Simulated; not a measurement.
Theory: DFT PBE, scalar-relativistic, plane waves, PAW. Settings: cutoff 420 eV, Γ-centred meshes spaced at most about 0.3 Å⁻¹, and about 0.25 Å⁻¹ or finer for metals (2π included), Gaussian smearing. No spin polarisation.

Each guess is relaxed in cell and atoms at zero pressure, on a coarse mesh first where it starts far from rest and then on a converged one. The steps can't lower the symmetry of the start, but it can rise. Energies are static (0 K, no zero-point motion).

Two unrelaxed guesses for Mo2Br:

A. (collinear spin from parallel moments)

```
Mo Br
1.0
     0.00000    4.03034    4.03034
     4.03034    0.00000    4.03034
     4.03034    4.03034    0.00000
Mo Br
4 2
Direct
  0.62500 0.62500 0.12500
  0.62500 0.12500 0.62500
  0.62500 0.62500 0.62500
  0.12500 0.62500 0.62500
  0.25000 0.25000 0.25000
  0.00000 0.00000 0.00000
```

B. (collinear spin from parallel moments)

```
Mo Br
1.0
     3.38278    0.00000    0.00000
    -1.69139    2.92957    0.00000
     0.00000    0.00000   12.53502
Mo Br
4 2
Cartesian
  0.0000 1.9531 1.4791
  1.6914 0.9765 7.7466
  0.0000 1.9531 4.7884
  1.6914 0.9765 11.0559
  0.0000 0.0000 3.1338
  0.0000 0.0000 9.4013
```

Question: Do they relax into the same structure? If not, which is lower?

Answer: No. B ends lower, by 0.88 eV/atom. A: Fd-3m at 21.8 Å³/atom → Fd-3m at 18.5 Å³/atom; B: P6_3/mmc at 20.7 Å³/atom → P6_3/mmc at 19.5 Å³/atom. Counting Br atoms around Mo (those within 1.25 times the shortest such distance or 1.15 times the sum of covalent radii, 1.27 where that leaves under three), the end of A has Mo 6 and the end of B has Mo 3. End of A. Conventional cell: a = 7.629 Å. Mo is surrounded by 6 Mo at 2.70 Å and 6 Br at 3.16 Å; Br is surrounded by 12 Mo at 3.16 Å and 4 Br at 3.30 Å. End of B. Conventional cell: a = 3.280 Å, c = 12.552 Å. Mo has 3 Mo at 2.47 Å, 3 Br at 3.02 Å and 6 Mo at 3.28 Å; Br has 6 Mo at 3.02 Å and 6 Br at 3.28 Å.

Ends held by symmetry can be saddle points. Even the lowest of the cells shown lies +0.37 eV/atom against the elements. Some candidate types were left out of the draw beforehand, so a known form may be missing.
